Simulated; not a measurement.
# RbCl (CsCl-type structure)

Level of theory: DFT, PBE, scalar-relativistic, no spin polarisation; plane waves to 420 eV with PAW datasets, 10×10×10 k-mesh, Gaussian smearing of 0.05 eV. The datasets are the program's generated set soft_2.

```
Rb Cl
1.0
     4.00134    0.00000    0.00000
     0.00000    4.00134    0.00000
     0.00000    0.00000    4.00134
Rb Cl
1 1
Direct
  0.00000 0.00000 0.00000
  0.50000 0.50000 0.50000
```

The compound is reported in the structure type of the start.

The cell above was scaled in volume, its shape and atoms being fixed by the lattice's symmetry. Energies are counted from the cell above.

Cell and atoms are those of this level's equilibrium.

| V (Å³/atom) | ΔE (meV/atom) | P from the stress (GPa) |
| --- | --- | --- |
| 30.270 | 5.65 | 1.08 |
| 30.751 | 2.91 | 0.75 |
| 31.391 | 0.71 | 0.36 |
| 32.032 | 0.00 | 0.01 |
| 32.673 | 0.61 | -0.31 |
| 33.313 | 2.40 | -0.58 |
| 34.274 | 7.01 | -0.94 |
| 35.235 | 13.59 | -1.24 |

Problem. Do the energies and the pressures agree? Compare −ΔE/ΔV between neighbouring points (1 meV/Å³ = 0.1602 GPa) with the mean of their pressures.

Solution. 
```json
{"interval (Å³/atom)": "30.27 to 30.75", "−ΔE/ΔV (GPa)": "0.9", "mean P (GPa)": "0.9"}
{"interval (Å³/atom)": "30.75 to 31.39", "−ΔE/ΔV (GPa)": "0.6", "mean P (GPa)": "0.6"}
{"interval (Å³/atom)": "31.39 to 32.03", "−ΔE/ΔV (GPa)": "0.2", "mean P (GPa)": "0.2"}
{"interval (Å³/atom)": "32.03 to 32.67", "−ΔE/ΔV (GPa)": "-0.2", "mean P (GPa)": "-0.2"}
{"interval (Å³/atom)": "32.67 to 33.31", "−ΔE/ΔV (GPa)": "-0.4", "mean P (GPa)": "-0.4"}
{"interval (Å³/atom)": "33.31 to 34.27", "−ΔE/ΔV (GPa)": "-0.8", "mean P (GPa)": "-0.8"}
{"interval (Å³/atom)": "34.27 to 35.24", "−ΔE/ΔV (GPa)": "-1.1", "mean P (GPa)": "-1.1"}
```
They differ by 0.01 GPa at most.

Problem. What do the two routes give for V0, B0 and B0′?

Solution. A third-order Birch–Murnaghan fit of the energies: V0 = 32.04 Å³/atom, B0 = 16.5 GPa, B0′ = 4.9. A polynomial of P in ln V, with B = −dP/d ln V at P = 0: V0 = 32.04 Å³/atom, B0 = 16.5 GPa, B0′ = 4.9.

B0·V0 = 16.5 GPa × 32.04 Å³ = 3.30 eV/atom sets the scale: near the minimum ΔE ≈ ½ B0 V0 x², with x = V/V0 − 1, and a pressure of 0.17 GPa squeezes the volume by about 1 %. At the ends of the curve: x = −5.5 % predicts 5.1 meV/atom and the run gives 5.7; x = +10.0 % predicts 16.4 meV/atom and the run gives 13.6. Compression costs more and expansion less than the parabola says, since the crystal stiffens as it shrinks; B0′ measures that.

Run times: 8 of the runs behind this (PBE single point; inputs of 2 atoms) took 1.5 to 9.8 s of wall time each (median 1.6 s), on 2 threads of Arm Neoverse V1. Launch command: `dft run input.yaml --threads 2 --pin off --max-ram 2662MiB --backend cpu --events-out ev --progress --plain --runs-dir out`. The hosts were shared, and the program was a development build.
